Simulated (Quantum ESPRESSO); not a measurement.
# KF (Carobbiite): phonons by linear response, part 4 of 5

How does KF (Carobbiite) vibrate, and is this structure a minimum?

Quantum ESPRESSO 7.5; DFT PBE, scalar-relativistic, plane waves, PseudoDojo norm-conserving pseudopotentials.

So far, lowest frequency on the path (cm⁻¹): step 13 (the dispersion under another sum rule (asr no)) 1.54.

## (16) Zone-centre response, volume × 0.97

File ph.in:

```
phonons
&inputph
   prefix = 'x'
   outdir = './tmp'
   fildyn = 's.dyn'
   tr2_ph = 1.0d-18
   epsil = .true.
/
0.000000000000 0.000000000000 0.000000000000
```

Command:

```bash
OMP_NUM_THREADS=1 mpirun -n 4 ph.x -nk 4 -in ph.in > ph.out
```

The program printed:

```text
[banners, grids, parts of the stress and lines that vanish by symmetry left out]
[banner, memory and clock lines left out]
Program PHONON v.7.5

     ./tmp/x.save/

     IMPORTANT: XC functional enforced from input :
     Exchange-correlation= PBE
                           (   1   4   3   4   0   0   0)
     Any further DFT definition will be discarded
     Please, verify this is what you really want

     G-vector sticks info

     Reading collected, re-writing distributed wavefunctions in ./tmp/

     Number and degeneracy of irreps per q-point
       N         xq(1)         xq(2)         xq(3)   N irreps
       1   0.000000000   0.000000000   0.000000000       2
        3   3

     Calculation of q =    0.0000000   0.0000000   0.0000000

     phonons

     bravais-lattice index     =            0
     lattice parameter (alat)  =       7.1640  a.u.
     unit-cell volume          =     259.9842 (a.u.)^3
     number of atoms/cell      =            2
     number of atomic types    =            2
     kinetic-energy cut-off    =      92.0000  Ry
     charge density cut-off    =     368.0000  Ry
     convergence threshold     =      1.0E-18
     beta                      =       0.7000
     number of iterations used =            4
     Exchange-correlation= PBE
                           (   1   4   3   4   0   0   0)

     celldm(1)=    7.16397  celldm(2)=    0.00000  celldm(3)=    0.00000
     celldm(4)=    0.00000  celldm(5)=    0.00000  celldm(6)=    0.00000

     crystal axes: (cart. coord. in units of alat)
               a(1) = ( -0.7071  0.0000  0.7071 )
               a(2) = (  0.0000  0.7071  0.7071 )
               a(3) = ( -0.7071  0.7071  0.0000 )

     reciprocal axes: (cart. coord. in units 2 pi/alat)
               b(1) = ( -0.7071 -0.7071  0.7071 )
               b(2) = (  0.7071  0.7071  0.7071 )
               b(3) = ( -0.7071  0.7071 -0.7071 )

     Atoms inside the unit cell:

     Cartesian axes

     site n.  atom      mass           positions (alat units)
        1  K      39.0983   tau(    1) = (    0.00000    0.00000    0.00000  )
        2  F      18.9984   tau(    2) = (   -0.70711    0.70711    0.70711  )

     Computing dynamical matrix for
                    q = (   0.0000000   0.0000000   0.0000000 )

     49 Sym.Ops. (with q -> -q+G )

     G cutoff =  478.4054  (  30923 G-vectors)     FFT grid: ( 45, 45, 45)
     number of k points=    29
                       cart. coord. in units 2pi/alat
        k(    1) = (   0.0000000   0.0000000   0.0000000), wk =   0.0039062
        k(    2) = (  -0.0883883   0.0883883  -0.0883883), wk =   0.0312500
        k(    3) = (  -0.1767767   0.1767767  -0.1767767), wk =   0.0312500
        [... further k-points left out ...]

     PseudoPot. # 1 for K  read from file:
     ./pseudo/K.upf
     Pseudo is Norm-conserving + core correction, Zval =  9.0
     Using radial grid of 2222 points,  6 beta functions with:
                l(1) =   0
                l(2) =   0
                l(3) =   1
                l(4) =   1
                l(5) =   2
                l(6) =   2

     PseudoPot. # 2 for F  read from file:
     ./pseudo/F.upf
     Pseudo is Norm-conserving + core correction, Zval =  7.0
     Using radial grid of  832 points,  5 beta functions with:
                l(1) =   0
                l(2) =   0
                l(3) =   1
                l(4) =   1
                l(5) =   2

     Mode symmetry, O_h (m-3m)  point group:

     Electric field:
     Dielectric constant
     Born effective charges as d Force / d E

     Atomic displacements:
     There are    2 irreducible representations

     Representation     1      3 modes -  To be done

     Representation     2      3 modes -  To be done

     Alpha used in Ewald sum =   2.8000

     Electric Fields Calculation

      iter #   1   av.it.:   6.4
      thresh= 1.000E-02 alpha_mix =  0.700 |ddv_scf|^2 =  3.519E-08

      iter #   2   av.it.:  12.4
      thresh= 1.876E-05 alpha_mix =  0.700 |ddv_scf|^2 =  5.503E-09

      iter #   3   av.it.:  12.0
      thresh= 7.418E-06 alpha_mix =  0.700 |ddv_scf|^2 =  3.735E-10

      iter #   4   av.it.:  11.6
      thresh= 1.932E-06 alpha_mix =  0.700 |ddv_scf|^2 =  3.341E-12

      iter #   5   av.it.:  11.4
      thresh= 1.828E-07 alpha_mix =  0.700 |ddv_scf|^2 =  5.135E-14

      iter #   6   av.it.:  12.3
      thresh= 2.266E-08 alpha_mix =  0.700 |ddv_scf|^2 =  7.483E-16

      iter #   7   av.it.:  11.7
      thresh= 2.736E-09 alpha_mix =  0.700 |ddv_scf|^2 =  5.996E-17

      iter #   8   av.it.:  12.0
      thresh= 7.744E-10 alpha_mix =  0.700 |ddv_scf|^2 =  3.626E-19

     End of electric fields calculation

          Dielectric constant in cartesian axis

          (       1.974353811       0.000000000       0.000000000 )
          (       0.000000000       1.974353811      -0.000000000 )
          (       0.000000000      -0.000000000       1.974353811 )

          Effective charges (d Force / dE) in cartesian axis without acoustic sum rule applied (asr)

           atom    1  K     Mean Z*:        1.13677
      Ex  (        1.13677        0.00000        0.00000 )
      Ey  (        0.00000        1.13677       -0.00000 )
      Ez  (        0.00000       -0.00000        1.13677 )
           atom    2  F     Mean Z*:       -1.13683
      Ex  (       -1.13683       -0.00000       -0.00000 )
      Ey  (       -0.00000       -1.13683        0.00000 )
      Ez  (       -0.00000        0.00000       -1.13683 )

          Effective charges Sum: Mean:       -0.00007
             -0.00007       -0.00000       -0.00000
             -0.00000       -0.00007        0.00000
             -0.00000        0.00000       -0.00007

          Effective charges (d Force / dE) in cartesian axis with asr applied:
           atom    1  K     Mean Z*:        1.13680
      E*x (        1.13680        0.00000        0.00000 )
      E*y (        0.00000        1.13680       -0.00000 )
      E*z (        0.00000       -0.00000        1.13680 )
           atom    2  F     Mean Z*:       -1.13680
      E*x (       -1.13680       -0.00000       -0.00000 )
      E*y (       -0.00000       -1.13680        0.00000 )
      E*z (       -0.00000        0.00000       -1.13680 )

     Representation #   1 modes #   1   2   3

     Self-consistent Calculation

      iter #   1   av.it.:   7.0
      thresh= 1.000E-02 alpha_mix =  0.700 |ddv_scf|^2 =  6.366E-07

      iter #   2   av.it.:  12.4
      thresh= 7.979E-05 alpha_mix =  0.700 |ddv_scf|^2 =  5.264E-09

      iter #   3   av.it.:  12.9
      thresh= 7.256E-06 alpha_mix =  0.700 |ddv_scf|^2 =  4.684E-10

      iter #   4   av.it.:  12.6
      thresh= 2.164E-06 alpha_mix =  0.700 |ddv_scf|^2 =  6.818E-12

      iter #   5   av.it.:  12.8
      thresh= 2.611E-07 alpha_mix =  0.700 |ddv_scf|^2 =  1.742E-13

      iter #   6   av.it.:  12.4
      thresh= 4.174E-08 alpha_mix =  0.700 |ddv_scf|^2 =  1.144E-15

[...]
End of self-consistent calculation

     Convergence has been achieved

     Representation #   2 modes #   4   5   6

     Self-consistent Calculation

[...]
iter #   2   av.it.:  12.2
      thresh= 7.372E-05 alpha_mix =  0.700 |ddv_scf|^2 =  6.400E-08

      iter #   3   av.it.:  12.0
      thresh= 2.530E-05 alpha_mix =  0.700 |ddv_scf|^2 =  7.807E-10

      iter #   4   av.it.:  11.9
      thresh= 2.794E-06 alpha_mix =  0.700 |ddv_scf|^2 =  1.754E-12

      iter #   5   av.it.:  12.0
      thresh= 1.324E-07 alpha_mix =  0.700 |ddv_scf|^2 =  2.217E-14

      iter #   6   av.it.:  11.5
      thresh= 1.489E-08 alpha_mix =  0.700 |ddv_scf|^2 =  3.324E-16

      iter #   7   av.it.:  12.2
      thresh= 1.823E-09 alpha_mix =  0.700 |ddv_scf|^2 =  3.942E-18

      iter #   8   av.it.:  12.0
      thresh= 1.985E-10 alpha_mix =  0.700 |ddv_scf|^2 =  3.130E-19

     End of self-consistent calculation

     Convergence has been achieved

     Number of q in the star =    1
     List of q in the star:
          1   0.000000000   0.000000000   0.000000000

          Dielectric constant in cartesian axis

          (       1.974353811       0.000000000       0.000000000 )
          (       0.000000000       1.974353811      -0.000000000 )
          (       0.000000000      -0.000000000       1.974353811 )

          Effective charges (d Force / dE) in cartesian axis without acoustic sum rule applied (asr)

           atom    1  K     Mean Z*:        1.13677
      Ex  (        1.13677        0.00000        0.00000 )
      Ey  (        0.00000        1.13677       -0.00000 )
      Ez  (        0.00000       -0.00000        1.13677 )
           atom    2  F     Mean Z*:       -1.13683
      Ex  (       -1.13683       -0.00000       -0.00000 )
      Ey  (       -0.00000       -1.13683        0.00000 )
      Ez  (       -0.00000        0.00000       -1.13683 )

          Effective charges Sum: Mean:       -0.00007
             -0.00007       -0.00000       -0.00000
             -0.00000       -0.00007        0.00000
             -0.00000        0.00000       -0.00007

          Effective charges (d Force / dE) in cartesian axis with asr applied:
           atom    1  K     Mean Z*:        1.13680
      E*x (        1.13680        0.00000        0.00000 )
      E*y (        0.00000        1.13680       -0.00000 )
      E*z (        0.00000       -0.00000        1.13680 )
           atom    2  F     Mean Z*:       -1.13680
      E*x (       -1.13680       -0.00000       -0.00000 )
      E*y (       -0.00000       -1.13680        0.00000 )
      E*z (       -0.00000        0.00000       -1.13680 )

     Diagonalizing the dynamical matrix

     q = (    0.000000000   0.000000000   0.000000000 )

 **************************************************************************
     freq (    1) =       0.033160 [THz] =       1.106108 [cm-1]
     freq (    2) =       0.033160 [THz] =       1.106108 [cm-1]
     freq (    3) =       0.033160 [THz] =       1.106108 [cm-1]
     freq (    4) =       5.351101 [THz] =     178.493505 [cm-1]
     freq (    5) =       5.351101 [THz] =     178.493505 [cm-1]
     freq (    6) =       5.351101 [THz] =     178.493505 [cm-1]
 **************************************************************************

     Mode symmetry, O_h (m-3m)  point group:

     freq (   1-   3) =          1.1  [cm-1]   --> T_1u G_15  G_4- I
     freq (   4-   6) =        178.5  [cm-1]   --> T_1u G_15  G_4- I
```

The job ended after 1.8 min (4 MPI ranks of Arm Neoverse V2, shared host; 7.4 min of CPU time).

Read from the output:

```
largest acoustic frequency at the zone centre before the sum rule : 1.11 cm⁻¹
highest optical zone-centre mode (no LO-TO term)                  : 178.5 cm⁻¹
lowest optical zone-centre mode                                   : 178.5 cm⁻¹
mean high-frequency dielectric constant                           : 1.974
largest Born charge in size (third of the trace)                  : 1.137 e
```

Born charge (rows field, columns displacement), before the sum rule (e), principal values of the symmetric part by kind of site:

```csv
atom,atoms with these values,low,middle,high,mean
K1,1,1.14,1.14,1.14,1.14
F2,1,-1.14,-1.14,-1.14,-1.14
```

In full for F2:

```
-1.14  0.00  0.00
 0.00 -1.14  0.00
 0.00  0.00 -1.14
```

High-frequency dielectric tensor:

```
1.97 0.00 0.00
0.00 1.97 0.00
0.00 0.00 1.97
```

The highest optical mode without the LO-TO term lies at 178.5 cm⁻¹.

## (17) Ground state, volume × 1.03

File scf.in:

```
&control
   calculation = 'scf'
   prefix = 'x'
   outdir = './tmp'
   pseudo_dir = './pseudo'
   tprnfor = .true.
   tstress = .true.
/
&system
   ibrav = 0
   nat = 2
   ntyp = 2
   ecutwfc = 92.0
   occupations = 'fixed'
   nbnd = 10
/
&electrons
   conv_thr = 1.0d-12
   mixing_beta = 0.7
   electron_maxstep = 100
/
ATOMIC_SPECIES
 K      39.0983  K.upf
 F      18.9984  F.upf
CELL_PARAMETERS angstrom
    -2.734819172    0.000000000    2.734819172
     0.000000000    2.734819172    2.734819172
    -2.734819172    2.734819172    0.000000000
ATOMIC_POSITIONS crystal
 K      0.000000000   0.000000000   0.000000000
 F      0.500000000   0.500000000   0.500000000
K_POINTS automatic
 8 8 8 0 0 0
```

Command:

```bash
OMP_NUM_THREADS=1 mpirun -n 4 pw.x -nk 4 -in scf.in > scf.out
```

The program printed:

```text
[banners, grids, parts of the stress and lines that vanish by symmetry left out]
[banner, memory and clock lines left out]
Program PWSCF v.7.5

[...]
kinetic-energy cutoff     =      92.0000  Ry
     charge density cutoff     =     368.0000  Ry
     scf convergence threshold =      1.0E-12
[...]
Exchange-correlation= PBE
                           (   1   4   3   4   0   0   0)
[...]
48 Sym. Ops., with inversion, found
[...]
number of k points=    29
[...]
End of self-consistent calculation
[...]
highest occupied, lowest unoccupied level (ev):     1.0710    6.9145
!    total energy              =    -109.64925664 Ry
[...]
convergence has been achieved in  11 iterations
[...]
atom    1 type  1   force =     0.00000000   -0.00000000    0.00000000
     atom    2 type  2   force =     0.00000000    0.00000000    0.00000000
     Total force =     0.000000     Total SCF correction =     0.000000
[...]
total   stress  (Ry/bohr**3)                   (kbar)     P=       -8.04
[...]
XML data file, charge density, pseudopotentials, collected wavefunctions
```

It took 6.9 s on 4 MPI ranks.

This step gave:

```
volume per atom   : 20.45 Å³
pressure          : -0.8040 GPa
gap on the k-mesh : 5.844 eV
```

(Continued in part 5 of 5.)

[Host names and launcher messages were left out of these logs when they were recorded.]

[Logs are printed without paths, hosts, clocks, repeated set-up lines and the standing remarks that a program may print on its own settings, such as how far it seeks lower states.]

[Hosts, paths, dates, database ids (printed as entryN), source tags and the programs' standing remarks are cut or masked in the printed files.]
